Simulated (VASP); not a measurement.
A run of VASP 6.6.1 is set up as follows.

The input INCAR:

```
PREC = Accurate
ENCUT = 520
EDIFF = 1E-7
ISMEAR = 0
SIGMA = 0.02
LREAL = F
LASPH = T
NELM = 100
ALGO = Fast
ISIF = 2
LWAVE = F
LCHARG = T
GGA = PE
LVHAR = T
KPAR = 4
```

KPOINTS

```
Automatic mesh
0
Gamma
  6 5 6
```

Contents of POSCAR:

```
AlP                                     
1.0
    3.8548809918      0.0000000000      0.0000000000
    0.0000000000      5.4516249800      0.0000000000
    0.0000000000      0.0000000000      3.9184217350
  Al              P             
     2     2
Direct
     0.0000000000000000    0.0012388013025886    0.0000000000000000
     0.5000000000000000    0.5012388013025885    0.5000000000000000
     0.0000000000000000    0.2487611986974114    0.5000000000000000
     0.5000000000000000    0.7487611986974115    0.0000000000000000
```

Potentials or basis: VASP PAW PBE potentials, release 64 (Al, P).

Launch:

```console
$ cat potpaw_PBE.64/Al/POTCAR potpaw_PBE.64/P/POTCAR > POTCAR
$ mpirun -np 4 vasp_std > vasp.out
```

**Question.** What does it give for the pressure?

**Answer.** 1.1 GPa.

**Question.** What does it give for the band gap on the k mesh?

**Answer.** 1.50 eV.

Stress tensor (GPa, compression positive):
```
 1.99  0.00  0.00
 0.00  1.39  0.00
 0.00  0.00 -0.02
```

Caveat: an odd mesh through Γ misses points on the zone boundary, where band edges often lie. Expect the measured gap to be larger: semilocal functionals such as PBE lack the derivative discontinuity.

Cost: the VASP run behind this (4 atoms in its input) took 10 s of wall time on 4 MPI ranks of Intel Xeon 6975P-C (Granite Rapids). The host was shared, so the time is rough.
